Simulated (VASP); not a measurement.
The system is Mn3B4.

```
Mn B
1.0
     2.97986    0.02659   -0.00862
    -1.46690    2.54833   -0.02424
    -0.04426   -0.16920   15.39665
Mn B
6 8
Direct
  0.29964 0.66084 0.25252
  0.34518 0.66966 0.06152
  0.32915 0.65275 0.43062
  0.65164 0.35684 0.56226
  0.66680 0.33587 0.75169
  0.66262 0.34002 0.93189
  0.96580 0.97764 0.34996
  0.64017 0.34040 0.34830
  0.97701 0.99851 0.15744
  0.69115 0.34928 0.14882
  0.99248 0.98939 0.65347
  0.35540 0.64238 0.65032
  0.99135 0.00199 0.84507
  0.30433 0.66715 0.84601
```

The cell was built by a generator and needn't be a form met in nature.

| Quantity | Value |
| --- | --- |
| Program | VASP 6.6.1 |
| Task | relaxation of cell and atoms |
| Functional | PBE |
| Potentials or basis | VASP PAW PBE potentials, release 64 (Mn_pv, B) |
| Cutoff | 520 eV |
| k mesh | 4 × 4 × 2 |
| Occupations | gaussian, width 0.15 eV |
| Spin | collinear spin, ferromagnetic start |
| Starting moments | [1.85, 1.53, 1.53, 1.53, 1.85, 1.53, -0.05, -0.06, -0.05, -0.06, -0.05, -0.06, -0.05, -0.06] μB |

At the start: pressure -0.9 GPa; volume 8.39 Å³/atom.

Question: Where does the relaxation end?

Answer: Over 28 steps the energy falls by 52.2 meV/atom and the volume is 8.26 Å³/atom (-1.6 %); space group P6_3mc (No. 186, to 0.05 Å); moment 7.71 μB per cell.

The path:
```tsv
step	energy change (eV)	largest force (eV/Å)	pressure (GPa)	volume (Å³)
1	0.0000	2.5553	-0.93	117.50
2	-0.4980	1.4292	-0.95	116.64
3	-0.5557	0.8059	-1.64	116.86
4	-0.6663	0.5123	1.33	115.38
5	-0.6685	0.5708	1.93	115.15
6	-0.7136	0.2660	-0.51	116.13
7	-0.7136	0.2654	-0.38	116.13
8	-0.7249	0.1617	-0.34	116.00
9	-0.7250	0.1314	-0.39	116.01
10	-0.7283	0.0513	0.42	115.66
11	-0.7284	0.0448	0.16	115.66
12	-0.7286	0.0454	0.10	115.73
13	-0.7287	0.0749	-0.15	115.78
14	-0.7292	0.0636	-0.10	115.74
15	-0.7294	0.0564	-0.17	115.71
16	-0.7301	0.0408	0.07	115.58
17	-0.7303	0.0463	0.28	115.55
18	-0.7303	0.0365	0.03	115.65
19	-0.7303	0.0423	0.08	115.67
20	-0.7303	0.0521	-0.06	115.71
21	-0.7304	0.0456	-0.09	115.68
22	-0.7307	0.0421	0.03	115.71
23	-0.7308	0.0552	0.08	115.74
24	-0.7307	0.0514	-0.20	115.80
25	-0.7307	0.0482	-0.17	115.80
26	-0.7311	0.0389	-0.12	115.74
27	-0.7312	0.0373	-0.06	115.71
28	-0.7314	0.0242	-0.06	115.66
```

Final structure:
```cif
data_structure
_symmetry_space_group_name_H-M 'P 1'
_symmetry_Int_Tables_number 1
_cell_length_a 2.9786
_cell_length_b 2.9777
_cell_length_c 15.0602
_cell_angle_alpha 89.967
_cell_angle_beta 89.976
_cell_angle_gamma 120.016
_cell_volume 115.66
loop_
_atom_site_label
_atom_site_type_symbol
_atom_site_fract_x
_atom_site_fract_y
_atom_site_fract_z
_atom_site_occupancy
Mn1 Mn 0.32118 0.66442 0.24901 1
Mn2 Mn 0.32534 0.66473 0.06602 1
Mn3 Mn 0.31946 0.66356 0.43025 1
Mn4 Mn 0.66035 0.33516 0.56725 1
Mn5 Mn 0.65975 0.33279 0.74970 1
Mn6 Mn 0.65979 0.33216 0.92831 1
B1 B 0.98667 0.99703 0.34798 1
B2 B 0.65331 0.33033 0.34912 1
B3 B 0.99033 0.99814 0.15278 1
B4 B 0.65699 0.33146 0.15290 1
B5 B 0.99307 0.00080 0.65196 1
B6 B 0.32645 0.66756 0.65156 1
B7 B 0.99335 0.99893 0.84565 1
B8 B 0.32670 0.66566 0.84740 1
```

Caveat: the k mesh is coarse (spacing up to 0.61 Å⁻¹), so the values aren't converged.

The PBE cell relaxation behind this (14 atoms in its input) took 26 min (wall time) on 4 MPI ranks of Intel Xeon Platinum 8488C (Sapphire Rapids). Command: `mpirun -np 4 vasp_std > vasp.out`. The host was shared, so the time is rough.
